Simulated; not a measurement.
Free-standing sheet of LaSeI, relaxed with PBE+D3(BJ):

```
CELL_PARAMETERS angstrom
4.50793 0.00000 0.00000
-2.25396 3.90398 0.00000
0.00000 0.00000 32.00000
ATOMIC_POSITIONS crystal
La 0.00000 0.00000 0.50857
Se 0.33333 0.66667 0.54796
I 0.66667 0.33333 0.44347
```

All runs: unnamed code, plane waves and PAW. First level: PBE+D3(BJ), scalar-relativistic. Cutoff 420 eV; k points 6×6×1 on the computed 3-atom cell (Γ-centred); Gaussian smearing, width 0.02 eV; no spin polarisation. The sheet is isolated along c (Coulomb cut-off).

For this level, the band gap on the sampled k points is 3.10 eV. The least direct gap is 3.14 eV. The ionisation potential from the Kohn-Sham band edge is 6.87 eV (top face), 6.35 eV (bottom face) and the electron affinity from the Kohn-Sham band edge is 3.77 eV (top face), 3.25 eV (bottom face).

Question: What does r2SCAN give at the same atoms (6×6×1 mesh, 500 eV)?

Answer: Band gap on the sampled k points 3.51 eV; least direct gap 3.55 eV; ionisation potential from the Kohn-Sham band edge 7.21 eV (top face), 6.64 eV (bottom face); electron affinity from the Kohn-Sham band edge 3.69 eV (top face), 3.12 eV (bottom face).

Spin-orbit coupling is left out, which matters for the bands of heavy elements. Empty f levels come out too low without a Hubbard U and can form the conduction band's edge or flat bands above it. The sheet is a generated trial structure of the 1T type, which may not exist.

Wall-clock times with 3 atoms in the input: PBE+D3(BJ) cell relaxation, 17 s; r2SCAN single point, 40 s. They ran on 2 threads of Arm Neoverse V1. Launch command: `dft run input.yaml --threads 2 --pin off --max-ram 4096MiB --backend cpu --events-out ev --progress --plain --runs-dir out`. Each time covers all that its run computed. The hosts were shared, so the times are rough. The program was a development build.
